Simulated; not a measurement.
Molecular dynamics on a 2×3×1 supercell (24 atoms) of BiB2N (ordering on zincblende), relaxed with r2SCAN. Forces come from PBEsol in a plane-wave code: a Nosé-Hoover thermostat at fixed volume, 450 K, steps of 1 fs. Computed, non-magnetic; the trajectory is short and the cell small, so nothing here is a converged average. The structure comes from a prototype and may be hypothetical.

```yaml
crystal:
  lattice:
    - [5.6565772869, 0.0, 0.0]
    - [0.0, 8.4848659304, 0.0]
    - [0.0, 0.0, 6.5260675697]
  atoms:
    - { symbol: "N", position: [0.0, 0.0, 0.0] }
    - { symbol: B, position: [0.0, 0.1666666667, 0.8819061865] }
    - { symbol: Bi, position: [0.25, 0.1666666667, 0.5] }
    - { symbol: B, position: [0.25, 0.0, 0.1180938135] }
    - { symbol: "N", position: [0.0, 0.3333333333, 0.0] }
    - { symbol: B, position: [0.0, 0.5, 0.8819061865] }
    - { symbol: Bi, position: [0.25, 0.5, 0.5] }
    - { symbol: B, position: [0.25, 0.3333333333, 0.1180938135] }
    - { symbol: "N", position: [0.0, 0.6666666667, 0.0] }
    - { symbol: B, position: [0.0, 0.8333333333, 0.8819061865] }
    - { symbol: Bi, position: [0.25, 0.8333333333, 0.5] }
    - { symbol: B, position: [0.25, 0.6666666667, 0.1180938135] }
    - { symbol: "N", position: [0.5, 0.0, 0.0] }
    - { symbol: B, position: [0.5, 0.1666666667, 0.8819061865] }
    - { symbol: Bi, position: [0.75, 0.1666666667, 0.5] }
    - { symbol: B, position: [0.75, 0.0, 0.1180938135] }
    - { symbol: "N", position: [0.5, 0.3333333333, 0.0] }
    - { symbol: B, position: [0.5, 0.5, 0.8819061865] }
    - { symbol: Bi, position: [0.75, 0.5, 0.5] }
    - { symbol: B, position: [0.75, 0.3333333333, 0.1180938135] }
    - { symbol: "N", position: [0.5, 0.6666666667, 0.0] }
    - { symbol: B, position: [0.5, 0.8333333333, 0.8819061865] }
    - { symbol: Bi, position: [0.75, 0.8333333333, 0.5] }
    - { symbol: B, position: [0.75, 0.6666666667, 0.1180938135] }
kpoints:
  mp_grid: { grid: [2, 2, 2] }
hamiltonian:
  xc: pbesol
scf:
  occupations: { method: fermi_dirac, width: 0.039 }
md:
  ensemble: nvt_nose_hoover
  temperature: 450
  timestep: 1.0
  n_steps: 20
  initial_velocities: maxwell_boltzmann
  seed: 225
```

Command: `dft run input.yaml --threads 4 --pin off --max-ram 3686MiB --backend cpu --events-out ev --progress --plain --runs-dir out`. Wall time 95 s on 4 threads of Arm Neoverse N1 (shared host); peak host memory 1.2 GiB.

Question: How do temperature and energy develop?

Answer: The temperature starts at 450 K, is lowest at step 12 (244 K, 12 fs) and ends at 389 K. The atoms start on their lattice sites with kinetic energy alone, so much of it first passes into potential energy. By the last step the atoms have moved 0.11 Å in the root mean square, the drift of the whole cell taken out, 0.26 Å at most.
```
step  t (fs)  T (K)  free energy F from step 0 (meV/atom)  kinetic energy (meV/atom)  largest force (eV/Å)
   0       0    450                                   0.0                       55.7                  0.27
   1       1    447                                   0.4                       55.3                  0.33
   2       2    438                                   1.5                       54.2                  0.49
   3       3    423                                   3.4                       52.4                  0.71
   4       4    403                                   5.8                       49.9                  0.96
   5       5    379                                   8.8                       47.0                  1.21
   6       6    354                                  12.0                       43.8                  1.45
   7       7    327                                  15.3                       40.5                  1.65
   8       8    302                                  18.5                       37.4                  1.83
   9       9    279                                  21.3                       34.6                  1.96
  10      10    261                                  23.5                       32.4                  2.05
  11      11    249                                  25.0                       30.9                  2.08
  12      12    244                                  25.7                       30.2                  2.06
  13      13    245                                  25.6                       30.3                  2.00
  14      14    252                                  24.7                       31.2                  1.89
  15      15    266                                  23.0                       32.9                  1.78
  16      16    284                                  20.8                       35.2                  1.73
  17      17    306                                  18.1                       37.9                  1.68
  18      18    331                                  15.0                       41.1                  1.61
  19      19    359                                  11.6                       44.5                  1.59
  20      20    389                                   8.0                       48.2                  1.64
```

Positions (Å) and forces (eV/Å) at step 20:
```
N   -0.034  -0.049   0.024    -0.092  -0.034  -0.317
B    0.019   1.351   5.803     0.331   0.588  -0.140
Bi   1.442   1.388   3.317    -0.287   0.698   0.408
B    1.425   0.007   0.823    -0.485  -0.256  -0.584
N    0.046   2.994   0.005    -0.527  -1.270  -0.431
B    0.235   4.290   5.637     0.010  -0.230   0.643
Bi   1.411   4.251   3.241     0.129   0.119  -0.320
B    1.426   2.712   0.679    -0.251  -0.839   0.204
N    0.007   5.626  -0.117     0.009   0.548   0.093
B    0.080   7.088   5.623     1.071  -0.250   1.211
Bi   1.372   7.110   3.267     0.766  -0.843  -0.080
B    1.449   5.834   0.778    -0.350   0.472  -0.709
N    2.791  -0.070   0.025     0.395   0.687  -0.416
B    2.737   1.403   5.677    -0.163  -0.160   0.573
Bi   4.246   1.389   3.243     0.404   0.545   0.175
B    4.170  -0.018   0.757     0.670   0.425   0.049
N    2.839   2.889  -0.025     0.429  -0.883   0.192
B    2.815   4.225   5.795    -0.900   0.393  -1.070
Bi   4.244   4.230   3.259    -0.214   0.212   0.244
B    4.260   2.732   0.735     0.461  -0.138  -0.388
N    2.875   5.589  -0.036     0.334   0.232   0.436
B    2.670   6.994   5.810    -1.178   0.299  -0.179
Bi   4.246   7.097   3.277    -0.685  -0.693   0.298
B    4.297   5.584   0.708     0.123   0.378   0.109
```

Where bands overlap the cell is a metal at that level, and these k meshes limit energies, forces and stress. Overlaps of a few tenths of an eV in semilocal functionals can be an artefact that a hybrid or GW lifts.
